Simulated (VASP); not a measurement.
Runs of VASP 6.6.1 on Si5Br. The cell holds a slab with vacuum, 12 atoms: a = 3.867 Å, b = 3.867 Å, c = 31.919 Å, α = 90.00°, β = 90.00°, γ = 120.00°. The cell was built by a generator and needn't be a form met in nature.

```csv
task,level,cell,k mesh,grid for exact exchange (PRECFOCK),screening parameter,mesh quality,gap on the mesh (eV),largest force (eV/Å)
work function,PBE,as given,3 × 3 × 1,-,-,coarse,0.93,(a)
relaxation of the atoms,PBE,atoms relaxed,8 × 8 × 1,-,-,not flagged,0.81,0.01
work function,HSE06,as given,6 × 6 × 1,Fast,0.2 1/A,not flagged,1.44,(b)
work function,PBE,as given,8 × 8 × 1,-,-,not flagged,0.81,0.01
work function,PBE,as given,12 × 12 × 1,-,-,not flagged,0.80,0.01
```

Alike in all rows: potentials or basis VASP PAW PBE potentials, release 64 (Si, Br); no spin polarisation; cutoff (eV) 520; smearing gaussian 0.03 eV.

Question: Estimate the missing entries.

Answer: (a) 0.12; (b) 0.34.

Caveats: some runs use coarse meshes; the PAW data sets were made with another functional, which shifts forces and pressure a little (some runs).

A k mesh can miss the band edges, and the runs leave out spin-orbit coupling on Br.

Run times: 5 timed runs behind this took 34 s to 9.4 min of wall time each (median 2.1 min), on 8 MPI ranks of Intel Xeon Platinum 8488C (Sapphire Rapids). Of these: PBE relaxation, 5.4 min. Launch command: `mpirun -np 8 vasp_std > vasp.out`. The hosts were shared with other jobs, which can slow a run.
